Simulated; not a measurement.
# NaZnAs: reading a single point

```
Zn Na As
1.0
     4.36878    0.00000    0.00000
     0.00000    4.36878    0.00000
     0.00000    0.00000    7.05209
Zn Na As
2 2 2
Direct
  0.00000 0.00000 0.00000
  0.50000 0.50000 0.00000
  0.50000 0.00000 0.65390
  0.00000 0.50000 0.34610
  0.50000 0.00000 0.22340
  0.00000 0.50000 0.77660
```

Method: r2SCAN, no spin polarisation; PAW, plane waves to 500 eV, 6×6×4 Γ-centred mesh, fermi-dirac occupations (width 0.0174 eV), atoms fixed.

**Band edges.** Within 0.7 eV of the edges, the states project mainly on As p (93 %) below the gap and on Zn s (72 %) above it.
**Forces.** The largest is on As5 (and as large on other atoms): 0.75 eV/Å, components (0.00, 0.00, -0.75). It makes 54° with the line to a nearest neighbour, Zn1 at 2.69 Å.
**Contacts.** Zn–As at 2.69 Å: least valence density 0.28 e/Å³ and ELF 0.36 there. Na–As at 3.04 Å: least valence density 0.08 e/Å³ and ELF 0.02 there, a closed-shell (ionic or weak) contact. Zn–Zn at 3.09 Å: least valence density 0.13 e/Å³ and ELF 0.23 there. These are pseudo-fields; inside the PAW spheres they differ from the all-electron ones.
**Formation energy.** -0.49 eV an atom against the elements' usual phases (free molecules for gases, crystals otherwise, with no correction for O₂ or N₂), so it is bound against them; other compounds may still compete. Relaxing would lower it.
**Electronic structure.** The gap is 0.57 eV, direct at the points sampled. A semilocal functional usually gives too small a gap.

Origin: a known structure type with other elements, at an estimated volume, so it need not be a known compound.

Timing: the run behind this (6 atoms in its input) took 90 s of wall time on one thread (processor not recorded). Command: `dft run input.yaml --threads 1 --pin off --max-ram 2560MiB --backend cpu --events-out ev --progress --plain --runs-dir out`. The program was a development build.
